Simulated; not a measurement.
All numbers below come from DFT PBE, scalar-relativistic, plane waves, PAW. All cells share a 420 eV cutoff and Γ-centred k meshes spaced at most about 0.3 Å⁻¹ (2π included). No spin polarisation.

The zero of energy is the elements' standard structures at the same level; no fitted shifts are applied.

These are static total energies at zero pressure. The comparison covers the computed candidates alone. Kohn–Sham gaps at this level usually fall short of measured ones. The reference form of Se is held partly by dispersion forces, which this level lacks.

A search for Be2CdSe3 gave 5 distinct relaxed structures. Coordination counts Se atoms around Be and Cd (those within 1.25 times the shortest such distance or 1.15 times the sum of covalent radii, 1.27 where that leaves under three). Cells relaxed within their symmetry can be saddle points.

Question: What is the best candidate for Be2CdSe3?

Answer: The one with Be and Cd ordered on wurtzite sites, space group Cmc2_1 (No. 36), reached from: a cell proposed by chemical analogy. It has a = 11.644 Å, b = 6.734 Å, c = 6.324 Å, 20.7 Å³/atom, a gap of 2.35 eV on the mesh. Be is surrounded by 4 Se at 2.25–2.27 Å; around Cd lie 4 Se at 2.66–2.67 Å; Se on a site of symmetry 1 has 3 Be at 2.25–2.27 Å and 1 Cd at 2.67 Å; Se on a site of symmetry m has 2 Be at 2.25 Å and 2 Cd at 2.66–2.67 Å. Its energy over the elements is −0.713 eV/atom. A negative formation energy is needed for stability but isn't enough: competing phases decide. An observed structure of this formula, if there is one, may be missing.

```cif
data_structure
_symmetry_space_group_name_H-M 'Cmc2_1'
_symmetry_Int_Tables_number 36
_cell_length_a 11.6438
_cell_length_b 6.7340
_cell_length_c 6.3245
_cell_angle_alpha 90.000
_cell_angle_beta 90.000
_cell_angle_gamma 90.000
_cell_volume 495.90
loop_
_atom_site_label
_atom_site_type_symbol
_atom_site_symmetry_multiplicity
_atom_site_Wyckoff_symbol
_atom_site_fract_x
_atom_site_fract_y
_atom_site_fract_z
_atom_site_occupancy
Be1 Be 8 b 0.32734 0.84136 0.49301 1
Cd1 Cd 4 a 0.50000 0.67685 0.99638 1
Se1 Se 8 b 0.69036 0.85384 0.13525 1
Se2 Se 4 a 0.50000 0.28701 0.07711 1
```

Question: How much higher is the Imm2 structure with 20.7 Å³/atom and coordination Be 4, Cd 4 (reached from: a cell proposed by chemical analogy)?

Answer: 16 meV/atom. Its gap on the mesh is 2.00 eV.

Question: How much higher is the I-4m2 structure with 20.9 Å³/atom and coordination Be 4, Cd 4 (reached from: a cell proposed by chemical analogy)?

Answer: 40 meV/atom. Its gap on the mesh is 1.89 eV.
